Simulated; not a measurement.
The calculation used DFT PBE, scalar-relativistic, plane waves, PAW. All cells share a 420 eV cutoff and Γ-centred k meshes spaced at most about 0.3 Å⁻¹ (about 0.25 or finer for metals, 2π included). No spin polarisation.

Each guess is relaxed in cell and atoms at zero pressure, on a coarse mesh first where it starts far from rest and then on a converged one. The steps can't lower the symmetry of the start, but it can rise. Energies are static (0 K, no zero-point motion).

Two unrelaxed guesses for ZrTi3N4:

A. (collinear spin from parallel moments)

Space group Pm-3m (No. 221). a = 4.655 Å, b = 4.655 Å, c = 4.655 Å, α = 90.00°, β = 90.00°, γ = 90.00°
```tsv
atom	site	symmetry	x	y	z
Zr	1a	m-3m	0.0000	0.0000	0.0000
Ti	3c	4/mm.m	0.5000	0.5000	0.0000
N	3d	4/mm.m	0.0000	0.0000	0.5000
N	1b	m-3m	0.5000	0.5000	0.5000
```

B. (collinear spin from parallel moments)

Space group P4/mmm (No. 123). a = 3.291 Å, b = 3.291 Å, c = 9.309 Å, α = 90.00°, β = 90.00°, γ = 90.00°
| atom | site | symmetry | x | y | z |
| --- | --- | --- | --- | --- | --- |
| Zr | 1b | 4/mmm | 0.0000 | 0.0000 | 0.5000 |
| Ti | 1a | 4/mmm | 0.0000 | 0.0000 | 0.0000 |
| Ti | 2h | 4mm | 0.5000 | 0.5000 | 0.2500 |
| N | 2g | 4mm | 0.0000 | 0.0000 | 0.2500 |
| N | 1d | 4/mmm | 0.5000 | 0.5000 | 0.5000 |
| N | 1c | 4/mmm | 0.5000 | 0.5000 | 0.0000 |

Question: Which guess leads to the lower structure, and by how much?

Answer: B ends lower, by 11 meV/atom. A: Pm-3m at 12.6 Å³/atom → Pm-3m at 10.3 Å³/atom; B: P4/mmm at 12.6 Å³/atom → P4/mmm at 10.3 Å³/atom. Counting N atoms around Ti and Zr (those within 1.25 times the shortest such distance or 1.15 times the sum of covalent radii), the end of A and the end of B both have Zr 6, Ti 6. End of A. Conventional cell: a = 4.356 Å. Zr has 6 N at 2.18 Å and 12 Ti at 3.08 Å; Ti has 6 N at 2.18 Å, 4 Zr at 3.08 Å and 8 Ti at 3.08 Å; N on a site of symmetry 4/mmm is surrounded by 2 Zr at 2.18 Å and 4 Ti at 2.18 Å; 1 more site not described. End of B. Conventional cell: a = 3.085 Å, c = 8.689 Å. Around Zr lie 6 N at 2.18–2.24 Å, 4 Zr at 3.08 Å and 8 Ti at 3.16 Å; around Ti on a site of symmetry 4/mmm lie 6 N at 2.10–2.18 Å; around N on a site of symmetry 4mm lie 5 Ti at 2.10–2.18 Å and 1 Zr at 2.24 Å; 3 more sites not described.

Cells without such a test can be saddle points. Shaken at random and relaxed again, the end of B came back. The k mesh leaves some 4 meV/atom of noise in the energy of each metallic cell.
